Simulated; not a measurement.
**Single run: CdCu2SnS4**

The input file (plane waves):

```yaml
crystal:
  lattice:
    - [0.010444, 5.612863, -0.012796]
    - [5.58869, 0.010444, 0.12848]
    - [2.673989, 2.82416, -5.544011]
  atoms:
    - { symbol: Xx, position: [0.402285, 0.372102, 0.734633] }
    - { symbol: S, position: [0.601888, 0.124914, 0.276223] }
    - { symbol: S, position: [0.856396, 0.877492, 0.737855] }
    - { symbol: S, position: [0.120042, 0.594312, 0.26064] }
    - { symbol: Sn, position: [0.506007, 0.524948, 0.992257] }
    - { symbol: Cd, position: [0.996234, 0.995871, 0.986248] }
    - { symbol: Cu, position: [0.744305, 0.229398, 0.495728] }
    - { symbol: Cu, position: [0.231934, 0.762915, 0.495158] }
kpoints:
  mp_grid: { grid: [4, 4, 3], shift: [0.0, 0.0, 0.0] }
magnetization:
  spin_polarized: true
scf:
  occupations: { method: fermi_dirac }
  max_iter: 80
hamiltonian:
  pseudopotentials: { kind: paw }
  xc: r2scan
  hubbard:
    projectors: all-electron-ortho-atomic
    sites: [{ species: Cu, l: d, u_eff: 4.37 }]
basis:
  ecutwfc: 500
output:
  forces: true
  stress: true
  eigenvalues: true
```

The command:

```bash
dft run input.yaml --threads 1 --pin off --max-ram 2560MiB --backend cpu --events-out ev --progress --plain --runs-dir out
```

Origin of the cell: a cell with some sites substituted, so it need not be a known compound.

Output:

```
Error: YAML parse error: error: line 7 column 17: `Xx` is not an element symbol (H … Og, case-exact)
 --> <input>:7:17
  |
5 |     - [2.673989, 2.82416, -5.544011]
6 |   atoms:
7 |     - { symbol: Xx, position: [0.402285, 0.372102, 0.734633] }
  |                 ^ `Xx` is not an element symbol (H … Og, case-exact)
8 |     - { symbol: S, position: [0.601888, 0.124914, 0.276223] }
9 |     - { symbol: S, position: [0.856396, 0.877492, 0.737855] }
  |
```

Problem. Why did it fail?

Solution. It holds an unknown element: `crystal.atoms[0].symbol` typed as Xx. The program refused the input.

Time and hardware: the run behind this (8 atoms in its input) lasted 0.02 s of wall time on one thread of Arm Neoverse V1. The host was shared, so the time is rough. The program was a development build.
